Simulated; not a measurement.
Method: DFT PBE, scalar-relativistic, plane waves, PAW. The screen uses 420 eV, coarse Γ-centred meshes (up to 0.6 Å⁻¹ on the start cell), Gaussian smearing of 0.15 eV, tolerances of 0.08 eV/Å and 0.8 GPa and 16 steps at most, with the symmetry of each start kept. No spin polarisation. Energies are free energies per atom, good to some tens of meV/atom, end volumes are rough, and groups of ends are read at 0.1 Å.

Two trial cells of Be3Se2O, not yet relaxed:

A.

```cif
data_structure
_symmetry_space_group_name_H-M 'I-4m2'
_symmetry_Int_Tables_number 119
_cell_length_a 3.6468
_cell_length_b 3.6468
_cell_length_c 15.4382
_cell_angle_alpha 90.000
_cell_angle_beta 90.000
_cell_angle_gamma 90.000
_cell_volume 205.32
loop_
_atom_site_label
_atom_site_type_symbol
_atom_site_symmetry_multiplicity
_atom_site_Wyckoff_symbol
_atom_site_fract_x
_atom_site_fract_y
_atom_site_fract_z
_atom_site_occupancy
Be1 Be 2 d 0.50000 0.00000 0.25000 1
Be2 Be 4 f 0.00000 0.50000 0.07547 1
Se1 Se 4 e 0.00000 0.00000 0.33676 1
O1 O 2 a 0.00000 0.00000 0.00000 1
```

B.

```cif
data_structure
_symmetry_space_group_name_H-M 'I-4m2'
_symmetry_Int_Tables_number 119
_cell_length_a 3.3000
_cell_length_b 3.3000
_cell_length_c 15.3000
_cell_angle_alpha 90.000
_cell_angle_beta 90.000
_cell_angle_gamma 90.000
_cell_volume 166.62
loop_
_atom_site_label
_atom_site_type_symbol
_atom_site_symmetry_multiplicity
_atom_site_Wyckoff_symbol
_atom_site_fract_x
_atom_site_fract_y
_atom_site_fract_z
_atom_site_occupancy
Be1 Be 4 f 0.00000 0.50000 0.44500 1
Be2 Be 2 d 0.50000 0.00000 0.25000 1
Se1 Se 4 e 0.50000 0.50000 0.14500 1
O1 O 2 a 0.00000 0.00000 0.00000 1
```

Question: Which is lower as given, and which after relaxing?

Answer: As given, B is lower by 0.19 eV/atom. Relaxed, both fall into the same structure. A goes from I-4m2 at 17.1 Å³/atom to I-4m2 at 13.3 Å³/atom and gains 0.28 eV/atom. B goes from I-4m2 at 13.9 Å³/atom to I-4m2 at 13.4 Å³/atom and gains 0.10 eV/atom. The closest pair in A goes from Be–O at 2.16 Å to Be–O at 1.85 Å. At the end, in A: around Be on a site of symmetry -4m2 lie 4 Se at 2.17 Å; Se has 4 Be at 2.17–2.20 Å; O has 4 Be at 1.85 Å; 1 more site not described.

Run times: of two of the runs behind this (PBE cell relaxation; inputs of 6 atoms), the shorter took 24 s of wall time and the longer 34 s, on one thread of Arm Neoverse V2. Launch command: `dft run input.yaml --threads 1 --pin off --max-ram 2560MiB --backend cpu --events-out ev --progress --plain --runs-dir out`. The hosts were shared, and the program was a development build.
